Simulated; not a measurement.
## Kick test of a cell of B3As4

It was reached by relaxing an invented guess, and it needn't be the stable form of this composition.

Theory: DFT PBE, scalar-relativistic, plane waves, PAW. Settings: cutoff 420 eV, Γ-centred mesh 12×12×4 on the computed 7-atom cell, Gaussian smearing of 0.10 eV; no spin polarisation.

The cell below (7 atoms, space group P-3m1 (No. 164)) is relaxed within its symmetry.

```yaml
crystal:
  lattice:
    - [3.40744, 0.00000, 0.00000]
    - [-1.70372, 2.95093, 0.00000]
    - [0.00000, 0.00000, 10.54908]
  atoms:
    - { symbol: B, position: [0.00000, 0.00000, 0.08274] }
    - { symbol: B, position: [0.00000, 0.00000, 0.91726] }
    - { symbol: B, position: [0.00000, 0.00000, 0.50000] }
    - { symbol: As, position: [0.33333, 0.66667, 0.38978] }
    - { symbol: As, position: [0.66667, 0.33333, 0.61022] }
    - { symbol: As, position: [0.66667, 0.33333, 0.85141] }
    - { symbol: As, position: [0.33333, 0.66667, 0.14859] }
```

For the test it was strained at random (σ = 1.5 % a component), the atoms were moved at random (σ = 0.10 Å), and all was relaxed again on a coarse 6×6×2 mesh (in the run’s order of axes) with 0.20 eV smearing, with no symmetry imposed.

An odd number of electrons in the primitive cell allows no gap without spin; a larger cell or a magnetic state could open one. The cell is a metal run without spin; a magnetic state may lie lower.

Task: Is the structure stable against such a distortion?

Result: It doesn't return. The energy falls by 97 meV/atom on that mesh, the volume changes by 0.8 %, and the end has space group Cm (No. 8) at a loose tolerance. Relaxed again on a 10×10×4 mesh with 0.10 eV smearing, the new structure lies 119 meV/atom below the first (mesh in the axes of the run's cell; the cell below is made exact in the group named). Space group Cm (No. 8), monoclinic, a = 5.945 Å, b = 3.369 Å, c = 10.911 Å, β = 102.0°. Around B on its first site lie 1 B at 1.75 Å and 3 As at 2.08–2.10 Å; B on its second site has 1 B at 1.75 Å and 3 As at 2.07–2.09 Å; B on its third site has 4 As at 2.08–2.10 Å; As on its first site has 1 B at 2.10 Å and 1 As at 2.52 Å; 3 more sites not described.

```
CELL_PARAMETERS angstrom
2.97259 -1.68474 0.00000
2.97259 1.68474 0.00000
-2.26363 0.00000 10.67311
ATOMIC_POSITIONS crystal
B 0.91798 0.91798 0.92417
B 0.99158 0.99158 0.08808
B 0.11425 0.11425 0.45152
As 0.29734 0.29734 0.63839
As 0.75965 0.75965 0.38798
As 0.68366 0.68366 0.15165
As 0.22538 0.22538 0.85821
```

Wall times with 7 atoms in the input, where recorded: PBE single point, 3.3 s; PBE cell relaxation (3 runs), 59 s to 4.9 min each. They ran on one thread of Intel Xeon Platinum 8375C (Ice Lake). Launch command: `dft run input.yaml --threads 1 --pin off --max-ram 2560MiB --backend cpu --events-out ev --progress --plain --runs-dir out`. This isn't a like-for-like benchmark. The hosts were shared, so the times are rough. The program was a development build.
